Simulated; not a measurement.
# Sc2Al: stable or not

It was reached by relaxing an invented guess, and it needn't be the stable form of this composition.

All numbers below come from an electronic-structure code, DFT PBE, scalar-relativistic, plane waves, PAW. The final run on the 3-atom cell used 420 eV, a Γ-centred 20×20×20 mesh, 0.10 eV smearing and no spin polarisation.

```
Sc Al
1.0
    -1.58399    1.58399    6.37059
     1.58399   -1.58399    6.37059
     1.58399    1.58399   -6.37059
Sc Al
2 1
Direct
  0.34569 0.34569 0.00000
  0.65431 0.65431 0.00000
  0.00000 0.00000 0.00000
```

Energies over the elements count from the elements' standard structures at the same level, with no fitted energy shifts.

Question: These tests were run: energy against the elements; random kick, then relaxation without symmetry; phonons at Γ; elastic tensor. What do they show?

Answer:

```json
{"test": "energy against the elements", "result": "−0.31 eV/atom"}
{"test": "random kick, then relaxation without symmetry", "result": "returns"}
{"test": "phonons at Γ", "result": "lowest optical mode 173 cm⁻¹"}
{"test": "elastic tensor", "result": "least eigenvalue 25 GPa"}
```

It fails none of these tests. Other phases of the system weren't compared here, so this isn't yet thermodynamic stability. Phonons away from Γ weren't computed.

The kick test ran on a coarse mesh. The run for the phonons used a 20×20×20 k mesh and Fermi–Dirac smearing of 0.15 eV. The run for the elastic tensor used a 20×20×20 k mesh and Fermi–Dirac smearing of 0.15 eV.

Wall time of the runs, where recorded: PBE single point (2 runs, 3 atoms), 0.68 to 4.5 s each; PBE cell relaxation (2 runs, 3 atoms), 4.8 to 60 s each; PBE phonon run, 13 min; PBE elastic-constant run (3 atoms), 15 min. They ran on one thread of AMD EPYC 9R45 (Zen 5). Each time covers all that its run computed. The hosts were shared, so the times are rough. The program was a development build.
